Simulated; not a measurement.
**Ionic part of the dielectric constant of K$_{2}$Te at 1.5 GPa, mode by mode**

The calculation used an electronic-structure code, DFT LDA, scalar-relativistic, plane waves, PAW. Settings: 420 eV plane-wave cutoff, Γ-centred 6×6×6 mesh, fixed occupations. No spin polarisation. Phonons by linear response, acoustic sum rule imposed.

It takes space group Fm-3m (No. 225, cubic). Conventional cell: a = 7.726 Å, b = 7.726 Å, c = 7.726 Å, α = 90.00°, β = 90.00°, γ = 90.00°. Te (site symmetry m-3m) has 8 K at 3.35 Å as nearest neighbours. K (site symmetry -43m) has 4 Te at 3.35 Å as nearest neighbours.

The cell is the ideal cubic antifluorite prototype; whether it is the stable structure of this composition wasn't checked. Spin–orbit coupling is left out, which matters for heavy elements.

The primitive cell has V = 115.31 Å³ and ε∞,zz = 3.652. Each polar mode adds Δε = (4.92064×10⁷/V)·S/ν² along z, with S its oscillator strength in e²/amu, ν in cm⁻¹ and V in Å³.

Task: From these modes, find each Δε and ε0,zz.
| ν (cm⁻¹) | S_zz (e²/amu) |
| --- | --- |
| 131.9 | 0.06671 |

Result:
```
ν (cm⁻¹)    Δε
   131.9  1.64
```

The sum is 1.636, so ε0,zz = 5.29; the run's tensor has 5.29.

Task: Where do the longitudinal modes lie for a wave vector along z?

Result: At 159 cm⁻¹. The Lyddane–Sachs–Teller product Π(ν_LO/ν_TO)² = 1.45 matches ε0/ε∞ = 1.45.

Timing: the LDA phonon run behind this took 3 min (wall time) on one thread (processor not recorded). The command was `dft run input.yaml --threads 1 --pin off --max-ram 1228MiB --backend cpu --events-out ev --progress --plain --runs-dir out`. The program was a development build.
